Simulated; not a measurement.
An added N started as a split pair with a N atom in zincblende BN, 65 atoms, charge −1

All numbers come from an electronic-structure code (PAW, plane waves, no spin–orbit coupling) at the single k point (¼, ¼, ¼) without its symmetry partners. The atoms were relaxed with PBEsol in a fixed cell; other functionals are single points on those atoms unless said otherwise. The valence top and gap of the host come from its small cell on a dense mesh, with the band extrema sought between the mesh points, lined up by the mean potential, PBEsol gap 4.30 eV, HSE06 gap 5.80 eV. The charge correction uses an assumed dielectric constant of 7.1.

Cell: a = 7.212 Å, b = 7.212 Å, c = 7.212 Å, α = 90.00°, β = 90.00°, γ = 90.00°.

Nearest atoms after relaxation, from the placed atom (for vacancies from the middle of the vacant sites): N at 1.31 Å, B at 1.40 Å, B at 1.40 Å, B at 2.18 Å, B at 2.22 Å, N at 2.24 Å, N at 2.24 Å, N at 2.26 Å.

Chemical potentials μ are those of reference phases of the elements at zero temperature by the same functional (the usual solids, diamond for C, grey Sn, and the molecules H2, N2, O2, F2, Cl2, Br2 and S8).

| functional | E(defect) − E(host) − Σ nμ + q·E_VBM (eV) | monopole (eV) | alignment (eV) | formation energy at E_F = VBM (eV) | moment (μB) | wall time, shared host |
| --- | --- | --- | --- | --- | --- | --- |
| PBEsol | 11.32 | 0.40 | -0.01 | 11.71 | 0 (no spin) | 5.1 s on NVIDIA GB200 (relaxation) |
| HSE06 | 12.57 | 0.40 | 0.00 | 12.97 | 0 (no spin) | 5 s on NVIDIA GB200 |

**Question.** How does the monopole term follow by hand for this cubic cell?

**Answer.** q²·α·e²/(4πε₀)/(2εL) with the Madelung constant α = 2.837 and e²/4πε₀ = 14.40 eV·Å: 1 × 2.837 × 14.40 / (2 × 7.1 × 7.212) = 0.40 eV.

HSE06 one-electron levels near the gap (the ten most localised at most), from the host's valence top, not corrected for the charge's images:

| level (eV) | spin | filling | atoms sharing it | element of the atom with most weight |
| --- | --- | --- | --- | --- |
| -0.30 | both | 2.00 | 48.4 | spread |
| 2.60 | both | 2.00 | 3.2 | N |
| 2.62 | both | 2.00 | 3.2 | N |

All elements are taken at their own reference at once; growth conditions shift these energies, within the limits that competing phases set.

One k point and a cell of this size can leave errors of several tenths of an eV in such numbers.
